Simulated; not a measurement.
**Energy ranking of In3Bi2O3 structures**

Method: DFT PBE, scalar-relativistic, plane waves, PAW. Settings: cutoff 420 eV, Γ-centred meshes spaced at most about 0.3 Å⁻¹, and about 0.25 Å⁻¹ or finer for metals (2π included), Gaussian smearing. No spin polarisation.

The zero of energy is the elements' standard structures at the same level (O₂ as a molecule); no fitted shifts are applied.

These are static total energies at zero pressure. The comparison covers the computed candidates alone. No dispersion correction is applied, so the spacing and binding between layers, chains or molecules are poorly described (P-3m1), and this can change margins and order among such cells. Spin–orbit coupling, which can matter for Bi, is left out. In P-3m1, P-6m2, P-4m2 an odd number of electrons in the primitive cell allows no gap without spin; a larger cell or a magnetic state could open one.

Invented guesses were relaxed alike, and ends that match in structure were merged. ΔE counts from the first row. Coordination counts O atoms around Bi and In (those within 1.25 times the shortest such distance or 1.15 times the sum of covalent radii; a plus sign parts nearer from farther groups; the shortest distance is added where it is long for a bond; a slash parts the counts of unlike sites). The ends were matched against large subsets of the Crystallography Open Database and the Materials Project, so a missing match doesn't prove that a structure is unreported.

| # | reached from | type and space group | atoms | Å³/atom | coordination | ΔE (meV/atom) | gap on mesh (eV) | in databases |
| --- | --- | --- | --- | --- | --- | --- | --- | --- |
| 1 | a cell proposed by chemical analogy | P-3m1 (No. 164) | 8 | 20.9 | In 3+3/6+6 from 6.3 Å, Bi 3 from 3.9 Å | 0 | 0.00 | no match |
| 2 | random cell | P-6m2 (No. 187) | 8 | 21.4 | In 3 from 4.5 Å/5, Bi 3 | 184 | 0.00 | no match |
| 3 | a cell proposed by chemical analogy | P-4m2 (No. 115) | 8 | 20.7 | In 4/4 from 2.6 Å, Bi 2+4 from 3.2 Å | 259 | 0.00 | no match |

The lowest: Space group P-3m1 (No. 164), trigonal, a = 3.414 Å, c = 16.557 Å. In on a site of symmetry 3m is surrounded by 3 O at 2.13 Å, 3 O at 2.46 Å, 9 In at 3.41–3.54 Å, 1 O at 3.75 Å, 3 O at 4.02 Å, 1 Bi at 4.16 Å and 3 O at 4.21 Å; around In on a site of symmetry -3m lie 6 Bi at 3.30 Å and 6 In at 3.41 Å; Bi has 3 In at 3.30 Å, 6 Bi at 3.41 Å, 3 O at 3.89 Å and 1 In at 4.16 Å; around O on a site of symmetry 3m lie 3 In at 2.13 Å, 3 O at 3.01 Å, 6 O at 3.41 Å, 1 In at 3.75 Å and 3 Bi at 3.89 Å; around O on a site of symmetry -3m lie 6 In at 2.46 Å. Its energy over the elements is −0.79 eV/atom. Whether it is stable depends on the other phases of the system, which aren't compared here. An observed structure of this formula, if there is one, may be missing.

Space group P-3m1 (No. 164). a = 3.414 Å, b = 3.414 Å, c = 16.557 Å, α = 90.00°, β = 90.00°, γ = 120.00°
```tsv
atom	site	symmetry	x	y	z
In	2d	3m.	0.3333	0.6667	0.0889
In	1b	-3m.	0.0000	0.0000	0.5000
Bi	2d	3m.	0.3333	0.6667	0.3402
O	2d	3m.	0.6667	0.3333	0.1377
O	1a	-3m.	0.0000	0.0000	0.0000
```

The second: Space group P-6m2 (No. 187), hexagonal, a = 3.600 Å, c = 15.233 Å. In on a site of symmetry 3m is surrounded by 1 In at 2.90 Å, 3 Bi at 3.39 Å and 6 In at 3.60 Å; around In on a site of symmetry -6m2 lie 3 O at 2.08 Å and 2 O at 2.23 Å; around Bi lie 3 O at 2.43 Å and 3 In at 3.39 Å; around O on a site of symmetry 3m lie 1 In at 2.23 Å and 3 Bi at 2.43 Å; 1 more site not described. Counting O atoms around Bi and In, the first has In 3+3/6+6 from 6.3 Å, Bi 3 from 3.9 Å and the second has In 3 from 4.5 Å/5, Bi 3. Cells relaxed within their symmetry can be saddle points. Some candidate types were left out of the draw beforehand, so a known form may be missing.
